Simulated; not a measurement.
Below is a relaxed structure of Cs2CrAuC6N6. The cell was found from a structure generator's guess, not taken from experiment.

All numbers below come from DFT PBE, scalar-relativistic, plane waves, PAW. Cutoff 420 eV, Γ-centred mesh, Gaussian smearing, collinear spin.

```xyz
16
Lattice="0.0000 5.6927 5.6927 5.6927 0.0000 5.6927 5.6927 5.6927 0.0000" Properties=species:S:1:pos:R:3 pbc="T T T"
Cs    2.8463    2.8463    2.8463
Cs    8.5390    8.5390    8.5390
Cr    0.0000    0.0000    0.0000
C     2.0333    5.6927    5.6927
C     5.6927    2.0333    5.6927
C     5.6927    5.6927    2.0333
C     9.3520    5.6927    5.6927
C     5.6927    9.3520    5.6927
C     5.6927    5.6927    9.3520
Au    5.6927    5.6927    5.6927
N     3.2063    5.6927    5.6927
N     5.6927    3.2063    5.6927
N     5.6927    5.6927    3.2063
N     8.1790    5.6927    5.6927
N     5.6927    8.1790    5.6927
N     5.6927    5.6927    8.1790
```

The zero of energy is the elements' standard structures at the same level (N₂ as a molecule); no fitted shifts are applied.

(1) Find its symmetry and describe it.

(2) How far does it lie from the elements in energy?

(3) Is it a metal?

(4) Which magnetic moments does it keep?

(5) From what recipe could a structure generator have reached it?

## Answers

(1) Fm-3m (No. 225). Conventional cell: a = 11.385 Å. Around Cs lie 12 N at 4.04 Å and 12 C at 4.11 Å; around Cr lie 6 C at 2.03 Å; C has 1 N at 1.17 Å, 1 Cr at 2.03 Å, 4 C at 2.88 Å, 1 Au at 3.66 Å, 4 N at 3.80 Å, 1 C at 4.07 Å and 4 Cs at 4.11 Å; around Au lie 6 N at 2.49 Å; N is surrounded by 1 C at 1.17 Å, 1 Au at 2.49 Å, 1 Cr at 3.21 Å, 4 N at 3.52 Å, 4 C at 3.80 Å and 4 Cs at 4.04 Å.

(2) +0.178 eV/atom. The separate elements lie lower, so it is unstable against them.

(3) No, the gap on the 6×6×6 mesh is 0.39 eV.

(4) 0.19 μB per atom net, the space between the atoms included; by site: Cr 2.1 μB.

(5) One such recipe: cyanide-bridged rock-salt net of two metals, 2 guest cations a cell (Fm-3m, No. 225). Other recipes can lead to the same cell.

The last run used collinear spin, a 6×6×6 mesh for its 16-atom cell and Gaussian smearing of 0.02 eV. These runs have no spin–orbit coupling, which can matter for Au. Kohn–Sham gaps at this level usually fall short of measured ones. The reference form of C is held partly by dispersion forces, which this level lacks. Another magnetic order may lie lower. Small gaps are read on the mesh alone, and bands can cross between its points. Symmetry constrained the relaxation, so the result can be a saddle point.

Wall time of the runs with 16 atoms in the input, where recorded: PBE single point, 52 s; PBE cell relaxation (2 runs), 5.1 to 7.7 min each. They ran on one thread of Arm Neoverse V1. Launch command: `dft run input.yaml --threads 1 --pin off --max-ram 2560MiB --backend cpu --events-out ev --progress --plain --runs-dir out`. The times give a sense of scale, and aren't a controlled comparison. The hosts were shared, so the times are rough. The program was a development build.
